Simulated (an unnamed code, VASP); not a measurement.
# Two plane-wave programs on Fe

```
CELL_PARAMETERS angstrom
-1.38080 1.38080 1.38080
1.38080 -1.38080 1.38080
1.38080 1.38080 -1.38080
ATOMIC_POSITIONS crystal
Fe 0.00000 0.00000 0.00000
```

Alike in both runs: task single point; functional PBE; k mesh 16 × 16 × 16; occupations fermi-dirac, width 0.1 eV; no spin polarisation.

|  | VASP | unnamed code |
| --- | --- | --- |
| version | VASP 6.6.1 | unnamed code |
| potentials or method | VASP PAW PBE potentials, release 64 (Fe) | plane waves (420 eV) with PAW, scalar-relativistic |
| plane-wave cutoff (eV) | 520 | 420 |
| valence electrons in the cell | 8 | 16 |

The unnamed code gave:

```
pressure (GPa) : 0.1
```

Q: Estimate VASP's values.

A: Pressure (GPa): -0.4.

The two sets of potentials don't hold the same shells in valence.

Caveats: the run has no spin polarisation. Spin polarisation is off, so any magnetic state and its effect on volume and gap are missing.

How long it took:

|  | VASP | unnamed code |
| --- | --- | --- |
| wall time | not given | 2.1 s |
| run on | 1 core | 1 thread |
| processor | Intel Xeon Platinum 8488C (Sapphire Rapids) | Intel Xeon Platinum 8259CL (Skylake/Cascade Lake) |
| launch command | `mpirun -np 1 vasp_std > vasp.out` | `dft run input.yaml --threads 1 --pin off --max-ram 3584MiB --backend cpu --events-out ev --progress --plain --runs-dir out` |

Each time is that of a single run on a host shared with other jobs, which can slow it. A run may also have computed things that aren't shown. The unnamed code was a development build.
